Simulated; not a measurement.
The elements of this relaxed trial crystal are hidden behind letters.

```
lattice vectors (Å)
   4.3977    0.0000    0.0000
   0.0000    4.3977    0.0000
   0.0000    0.0000   12.3927
fractional positions
X 0.0000 0.0000 0.0000
X 0.5000 0.5000 0.2486
X 0.5000 0.5000 0.7514
Z 0.0000 0.0000 0.5000
Q 0.5000 0.0000 0.1243
Q 0.0000 0.5000 0.3726
Q 0.5000 0.0000 0.6274
Q 0.0000 0.5000 0.8757
```

Method: DFT PBE, scalar-relativistic, plane waves, PAW. Settings of the last relaxation (8-atom cell): 420 eV, 8×8×4 k points, Gaussian smearing of 0.01 eV, no spin polarisation.

| Item | Value |
| --- | --- |
| Space group | P-4m2 (No. 115) |
| Conventional cell | a = 4.398 Å, c = 12.393 Å |
| Volume per atom | 29.96 Å³ |
| Density | 5.91 g/cm³ |
| Energy over the elements | −0.527 eV/atom |
| Gap on the 8×8×4 mesh of the 8-atom cell | 0.09 eV |

Energies are uncorrected and count from the elements' standard states at the same level.

Question: X is a d-block element of period 5, Z is a d-block element of period 6 and Q is a p-block element of period 4. Which elements are they?

Answer: X = Cd, Z = Hg, Q = Se, so the formula is Cd3HgSe4. Density times volume gives a mean mass of 5.91 × 29.96/1.6605 = 106.6 u per atom, and this set has 106.7 u. Cd on a site of symmetry -4m2 has 4 Se at 2.68 Å; Hg is surrounded by 4 Se at 2.71 Å; around Se on its first site lie 4 Cd at 2.68 Å; 2 more sites not described. Other sets within the hints have nearly the same mass, so mass alone doesn't settle it; this one was computed.

These runs have no spin–orbit coupling, which can matter for Hg. Kohn–Sham gaps at this level usually fall short of measured ones. The missing spin–orbit coupling can work the other way here. A structure relaxed within its symmetry needn't be a true minimum.

Wall time of the runs with 8 atoms in the input, where recorded: PBE single point, 30 s; PBE cell relaxation (2 runs), 2.7 to 11 min each. They ran on one thread of Intel Xeon at 2.5 GHz (Skylake/Cascade Lake). Launch command: `dft run input.yaml --threads 1 --pin off --max-ram 2560MiB --backend cpu --events-out ev --progress --plain --runs-dir out`. The times give a sense of scale, and aren't a controlled comparison. The hosts were shared, and the program was a development build.
